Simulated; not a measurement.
Level of theory: DFT PBE, scalar-relativistic, plane waves, PAW. All cells share a 420 eV cutoff and Γ-centred k meshes spaced about 0.3 Å⁻¹ or finer (0.25 for metals, 2π included). No spin polarisation.

All energies are static (0 K, no zero-point motion).

Compare these two cells of LaLu2N3, each relaxed at this level.

A.

```
La Lu N
1.0
     3.03155   -5.25798    0.00000
     3.03155    5.25798    0.00000
    -2.01458    0.00000    5.72705
La Lu N
2 4 6
Cartesian
  3.0315 3.4978 0.0000
  3.0315 -3.4978 0.0000
  -1.0073 0.0000 2.8635
  2.0243 1.7051 2.8635
  2.0243 -1.7051 2.8635
  3.0315 0.0000 0.0000
  3.9982 1.6725 1.5135
  0.0503 1.6725 4.2135
  0.0503 -1.6725 4.2135
  3.9982 -1.6725 1.5135
  2.9470 0.0000 4.2234
  1.1015 0.0000 1.5037
```

B.

```
La Lu N
1.0
     3.48278    0.00000    0.00000
    -1.74139    3.01618    0.00000
     0.00000    0.00000    8.62653
La Lu N
1 2 3
Direct
  0.00000 0.00000 0.00000
  0.66667 0.33333 0.65692
  0.33333 0.66667 0.34308
  0.00000 0.00000 0.50000
  0.66667 0.33333 0.18693
  0.33333 0.66667 0.81307
```

Question: Which is lower in energy, and by how much?

Answer: B is lower, by 13 meV/atom. A has La and Lu ordered on rock salt sites, space group C2/m (No. 12), 15.2 Å³/atom and a gap of 0.11 eV on its mesh; B has La and Lu ordered on rock salt sites, space group P-3m1 (No. 164), 15.1 Å³/atom and no gap. In A, La is surrounded by 6 N at 2.56 Å, 3 La at 3.49–3.52 Å and 9 Lu at 3.50–3.53 Å; around Lu on a site of symmetry 2/m lie 6 N at 2.40–2.51 Å, 8 Lu at 3.48–3.55 Å and 4 La at 3.51 Å; N on a site of symmetry 1 is surrounded by 4 Lu at 2.39–2.54 Å and 2 La at 2.56 Å; 3 more sites not described. In B, La is surrounded by 6 N at 2.58 Å, 6 La at 3.48 Å and 6 Lu at 3.58 Å; around Lu lie 6 N at 2.42 Å, 9 Lu at 3.37–3.48 Å and 3 La at 3.58 Å; N on a site of symmetry -3m has 6 Lu at 2.42 Å; 1 more site not described. Both come from trial cells of a structure search.

Kohn–Sham gaps at this level usually fall short of measured ones. The zero gap of P-3m1 may come from the functional, which often closes small gaps, or the cell may be a true semimetal. Small gaps are read on the mesh alone, and bands can cross between its points. With atoms moved at random, B came back. A had no clear such test and can be a saddle point.

Wall time of the runs, where recorded: PBE phonon run, 9.3 min on 3 threads; PBE cell relaxation (2 runs, 6 to 12 atoms), 2.7 to 19 min each on one thread. They ran on Intel Xeon at 2.7 GHz. Launch command of the longest: `dft run input.yaml --threads 1 --pin off --max-ram 2560MiB --backend cpu --events-out ev --progress --plain --runs-dir out`. The times give a sense of scale, and aren't a controlled comparison. The hosts were shared, so the times are rough. The program was a development build.
